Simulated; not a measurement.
**A decomposition energy, worked out: In3SbAs2**

All numbers below come from DFT PBE, scalar-relativistic, plane waves, PAW. All cells share a 420 eV cutoff and Γ-centred k meshes spaced at most about 0.3 Å⁻¹ (about 0.25 or finer for metals, 2π included). No spin polarisation.

Formation energies are uncorrected and refer to the elements' standard structures at the same level.

All energies are static (0 K, no zero-point motion). For metals, differences of a few meV/atom aren't resolved. Spin–orbit coupling, which can matter for Sb, is left out. The reference form of As is held partly by dispersion forces, which this level lacks.

A trial structure of In3SbAs2 (reached from: Sb and As ordered on zinc blende sites; relaxed: space group P3m1 (No. 156), a = 4.481 Å, c = 10.991 Å) has a formation energy of -0.183 eV/atom. At its composition the lowest mixture among the elements and 9 reference phases computed alike (others may be missing) consists of these:

```tsv
phase	source	ΔE_f (eV/atom)
InAs (F-43m)	Materials Project	-0.244
InSb (F-43m)	COD	-0.128
```

Problem. Write the balanced decomposition and find its energy per atom, per formula unit and per mole of formula units.

Solution. Balancing In, Sb and As gives In3SbAs2 → 2 InAs + InSb. The left side holds 6 atoms, and the products take 4/6 (InAs) and 2/6 (InSb) of them. The mixture therefore lies at 4/6 × (-0.244) + 2/6 × (-0.128) = -0.205 eV/atom. The reaction energy is -0.205 − (-0.183) = -0.022 eV/atom. Times 6 atoms that is -0.132 eV per In3SbAs2, and times 96.485 it is -13 kJ per mole of In3SbAs2. Decomposition is downhill, so the trial structure is unstable against this mixture. A margin this small is within the errors of the functional.
